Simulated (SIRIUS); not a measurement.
## SiC in SIRIUS: the effect of functional

Crystal: SiC.

```
Si C
1.0
     2.97508    0.00000    0.00000
     0.00000    4.20842    0.00000
    -1.40385    0.00000    4.77498
Si C
2 2
Direct
  0.86244 0.25000 0.21333
  0.13756 0.75000 0.78667
  0.58702 0.25000 0.68406
  0.41298 0.75000 0.31594
```

The cell was built by a generator and needn't be a form met in nature.

Alike in all runs:

```yaml
Program: SIRIUS 7.10.0
Task: single point
Potentials_or_basis: PseudoDojo 0.4.1 PBE standard (scalar relativistic)
Cutoff: 1127 eV
Density_cutoff: 4507 eV
k_mesh: 5 × 3 × 3
Occupations: fermi-dirac, width 0.05 eV
Spin: no spin polarisation
```

```csv
functional,pressure (GPa),largest force (eV/Å)
LDA,-29.3,1.33
PBEsol,-29.2,1.33
RPBE,-25.4,1.36
revPBE,-25.7,1.36
BLYP,?,?
PW91,-25.6,1.36
AM05,-30.1,1.32
BP86,-24.3,1.38
EV93PW91,-21.4,1.39
HCTH407,-27.5,1.34
```

Question: What does the run with functional BLYP give?

Answer: Pressure -18.6 GPa; largest force 1.42 eV/Å.

Caveats: all runs use coarse meshes; the potentials were made for another functional, which shifts forces and pressure; the pressure on the cell as given is tens of GPa (some runs); the potentials were made for a functional far from this one (some runs).

Runs at the PBE level aren't shown here.

Time and hardware: 10 timed runs behind this (inputs of 4 atoms) took 33 to 34 s of wall time each (median 34 s), on one thread of Arm Neoverse V1. Of these: LDA single point, 33 s; BLYP single point, 34 s; HCTH407 single point, 34 s; PW91 single point, 34 s; revPBE single point, 34 s; PBEsol single point, 34 s. Each time covers all that its run computed. The hosts were shared with other jobs.
